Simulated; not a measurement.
Theory: DFT PBE, scalar-relativistic, plane waves, PAW. Settings: cutoff 420 eV, Γ-centred meshes spaced at most about 0.3 Å⁻¹, and about 0.25 Å⁻¹ or finer for metals (2π included), Gaussian smearing. Spin is collinear in cells that carry moments; the others ran without spin or lost their moments.

These are static total energies at zero pressure.

Two forms of CsSi2N3 were relaxed alike.

A. (parallel moments up to 1.8 μB)

```
Cs Si N
1.0
     2.59430   -6.90105    0.00000
     2.59430    6.90105    0.00000
     0.00000    0.00000    2.90680
Cs Si N
1 2 3
Direct
  0.50000 0.50000 0.00000
  0.00000 0.50000 0.50000
  0.50000 0.00000 0.50000
  0.26921 0.73079 0.00000
  0.73079 0.26921 0.00000
  0.00000 0.00000 0.50000
```

B. (no moments)

```
Cs Si N
1.0
     5.44344    0.00000    0.00000
    -2.72172    4.71416    0.00000
     0.00000    0.00000    2.74126
Cs Si N
1 2 3
Direct
  0.00000 0.00000 0.00000
  0.66667 0.33333 0.00000
  0.33333 0.66667 0.00000
  0.50000 0.00000 0.50000
  0.50000 0.50000 0.50000
  0.00000 0.50000 0.50000
```

Problem. Which would you expect to be lower, and how large is the difference?

Solution. B is lower, by 0.41 eV/atom. A has space group Cmmm (No. 65), 17.3 Å³/atom and no gap on its mesh; B has space group P6/mmm (No. 191), 11.7 Å³/atom and no gap. The shortest distance is 1.97 Å (Si–N) in A and 2.09 Å (Si–N) in B. Their magnetic states differ too. The denser one is the lower, and pressure would at first widen the difference. Even the lower one lies +0.63 eV/atom against the reference forms of the elements (uncorrected), so neither is stable at this level. In A, around Cs lie 2 Cs at 2.91 Å, 4 N at 2.97 Å and 2 N at 3.19 Å; Si has 4 N at 1.97 Å; around N on a site of symmetry m2m lie 4 Si at 1.97 Å, 2 N at 2.65 Å, 2 N at 2.91 Å and 1 Cs at 3.19 Å; 1 more site not described. In B, Cs is surrounded by 2 Cs at 2.74 Å, 12 N at 3.05 Å and 6 Si at 3.14 Å; around Si lie 6 N at 2.09 Å, 2 Si at 2.74 Å, 3 Cs at 3.14 Å and 3 Si at 3.14 Å; N is surrounded by 4 Si at 2.09 Å, 6 N at 2.72–2.74 Å and 4 Cs at 3.05 Å. Both come from invented guesses. The lowest form computed isn't among them: it has space group P-3m1 (No. 164), 13.6 Å³/atom and lies 0.84 eV/atom below the best shown.

A magnetic state wasn't ruled out in cells without spin, among them P6/mmm. The magnetic state reached may not be the lowest. Cells relaxed within their symmetry can be saddle points. Some types were kept out of the candidates beforehand, so the set may lack a known form.
